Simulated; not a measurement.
**What settings do to one calculation: Ca started on an Al site in wurtzite AlN, 32 atoms, charge −1**

unnamed code (PAW, plane waves), atoms fixed. The base input:

```yaml
crystal:
  lattice:
    - [6.227632, 0.000000, 0.000000]
    - [0.000000, 10.786575, 0.000000]
    - [0.000000, 0.000000, 4.983529]
  atoms:
    - { symbol: Al, position: [0.256132, 0.082656, 0.504525] }
    - { symbol: Al, position: [0.998834, 0.328404, 0.474703] }
    - { symbol: Al, position: [0.734907, 0.082320, 0.500931] }
    - { symbol: Al, position: [0.254446, 0.593002, 0.495384] }
    - { symbol: Al, position: [0.999893, 0.836408, 0.492433] }
    - { symbol: Al, position: [0.762116, 0.580805, 0.511423] }
    - { symbol: Al, position: [0.497109, 0.841158, 0.483626] }
    - { symbol: Al, position: [0.008540, 0.170042, 0.976716] }
    - { symbol: Al, position: [0.510361, 0.169662, 0.030484] }
    - { symbol: Al, position: [0.259149, 0.416111, 0.995592] }
    - { symbol: Al, position: [0.027561, 0.669365, 0.991955] }
    - { symbol: Al, position: [0.738068, 0.412401, 0.011132] }
    - { symbol: Al, position: [0.504737, 0.685511, 0.999610] }
    - { symbol: Al, position: [0.253476, 0.907390, 0.982175] }
    - { symbol: Al, position: [0.746007, 0.916578, 0.000805] }
    - { symbol: Ca, position: [0.505508, 0.338622, 0.500662] }
    - { symbol: N, position: [0.999374, 0.168578, 0.370309] }
    - { symbol: N, position: [0.522627, 0.159136, 0.376906] }
    - { symbol: N, position: [0.230156, 0.414423, 0.357724] }
    - { symbol: N, position: [0.011640, 0.676358, 0.388829] }
    - { symbol: N, position: [0.739111, 0.420097, 0.364222] }
    - { symbol: N, position: [0.483386, 0.664076, 0.378508] }
    - { symbol: N, position: [0.239985, 0.913632, 0.371003] }
    - { symbol: N, position: [0.760945, 0.923545, 0.378771] }
    - { symbol: N, position: [0.234529, 0.073259, 0.869768] }
    - { symbol: N, position: [0.997186, 0.334326, 0.872482] }
    - { symbol: N, position: [0.751545, 0.077432, 0.849579] }
    - { symbol: N, position: [0.498071, 0.323776, 0.877555] }
    - { symbol: N, position: [0.268508, 0.573806, 0.886713] }
    - { symbol: N, position: [0.022626, 0.831671, 0.879838] }
    - { symbol: N, position: [0.770691, 0.581087, 0.862579] }
    - { symbol: N, position: [0.490563, 0.839357, 0.880250] }
kpoints:
  mp_grid: { grid: [2, 2, 2], shift: [0.5, 0.5, 0.5] }
hamiltonian:
  xc: pbesol
total_charge: -1
scf:
  occupations: { method: fermi_dirac, width: 0.01 }
output:
  forces: true
  eigenvalues: true
  populations: true
  charged_corrections: { epsilon: 8.5 }
  write_density: true
  write_potential: true
  elf: true
  volumetric_format: npy
```

Command:

```sh
dft run in.yaml --threads 8 --pin off --max-ram 13300MiB --runs-dir r --events-out ev --progress --plain
```

It converged in 8 iterations and 7.6 s of wall time on 8 threads of a Neoverse-N1 processor, on a host shared with other runs; peak host memory 0.93 GiB; largest force component 7.16 eV/Å. The cutoff was the default, 420 eV. The base isn't a converged reference: it has few k points, and its atoms are unrelaxed. Each run below changes the keys shown and caps the iterations.

```csv
run,changed,ending,iterations,free energy less the base (meV per atom),rms change of forces (eV/Å),change of pressure (GPa),"wall time (s, shared host)"
1,"ecutrho_ratio 2, max_iter 100",converged,8,-0.4,0.002,–,4.8 CPU
2,"xc_grid 2 (2 is the default), max_iter 80",converged,8,0.0,0.000,–,5.1 CPU
3,"mixing algorithm anderson, max_iter 80",converged,8,0.0,0.000,–,5.3 CPU
4,"ecutrho_ratio 2, max_iter 80",converged,8,-0.4,0.002,–,7.4 CPU
5,"max_iter 9, k points a 2×2×2 mesh centred on Γ",converged,8,6.4,0.042,–,4.7 CPU
6,"max_iter 100, total_charge -2",converged,9,other zero,0.573,–,6.9 CPU
7,max_iter 14,converged,8,0.0,0.000,–,5.2 CPU
8,"ecutrho_ratio 6, initial_magnetization 8, max_iter 90",converged,16,0.0,0.000,–,23 CPU
```

«Other zero»: another functional, charge or dispersion term moves the zero of energy, so the difference says nothing of accuracy.

Task: Which changes leave the result alone, and which of the same physical model moves the forces most?

Result: The forces move by under 0.002 eV/Å in runs 1, 2, 3, 4, 7, 8. Run 5 (max_iter 9, k points a 2×2×2 mesh centred on Γ) moves them most among the runs with the same functional, charge and dispersion term, by 0.042 eV/Å.
